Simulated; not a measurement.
## N started midway between two neighbours in wurtzite ZnO, 97 atoms, charge −1

All numbers come from an electronic-structure code (PAW, plane waves, no spin–orbit coupling) at the single k point (¼, ¼, ¼) without its symmetry partners. The atoms were relaxed with PBEsol in a fixed cell; other functionals are single points on those atoms unless said otherwise. The valence top and gap of the host come from its small cell on a dense mesh, with the band extrema sought between the mesh points, lined up by the mean potential, PBEsol gap 0.70 eV, HSE06 gap 2.53 eV. The charge correction uses an assumed dielectric constant of 8.3.

Cell: a = 9.690 Å, b = 11.189 Å, c = 10.429 Å, α = 90.00°, β = 90.00°, γ = 90.00°.

Nearest atoms after relaxation, from the placed atom (for vacancies from the middle of the vacant sites): O at 1.50 Å, Zn at 1.92 Å, Zn at 1.93 Å, Zn at 1.93 Å, Zn at 2.72 Å, Zn at 2.92 Å, O at 2.95 Å, O at 3.03 Å.

Chemical potentials μ are those of reference phases of the elements at zero temperature by the same functional (the usual solids, diamond for C, grey Sn, and the molecules H2, N2, O2, F2, Cl2, Br2 and S8).

```csv
functional,E(defect) − E(host) − Σ nμ + q·E_VBM (eV),monopole (eV),alignment (eV),formation energy at E_F = VBM (eV),moment (μB),"wall time, shared host"
PBEsol,5.95,0.24,-0.06,6.13,0 (no spin),12 s on NVIDIA GB200 (relaxation)
```

Task: Estimate the formation energy and moment that HSE06 gives on these atoms.

Result: 7.94 eV at E_F = VBM (7.75 eV before the monopole term 0.24 eV and the alignment -0.05 eV), moment 0 (no spin).

HSE06 one-electron levels near the gap (the ten most localised at most), from the host's valence top, not corrected for the charge's images:

```
level (eV)  spin  filling  atoms sharing it  element of the atom with most weight
     -0.19  both     2.00              67.3                                spread
     -0.10  both     2.00              70.4                                spread
      1.56  both     2.00               4.6                                     N
      1.79  both     2.00               4.1                                     O
```

The charge may sit partly in a band of the host, at the cell's one k point and not at the band edge; then the formation energy is too high and the charge correction doesn't apply as it stands.

The runs had no spin polarisation though PBEsol leaves holes or close levels at the Fermi level; a state of higher spin may be lower.

All elements are taken at their own reference at once; growth conditions shift these energies, within the limits that competing phases set.

One k point and a cell of this size can leave errors of several tenths of an eV in such numbers.
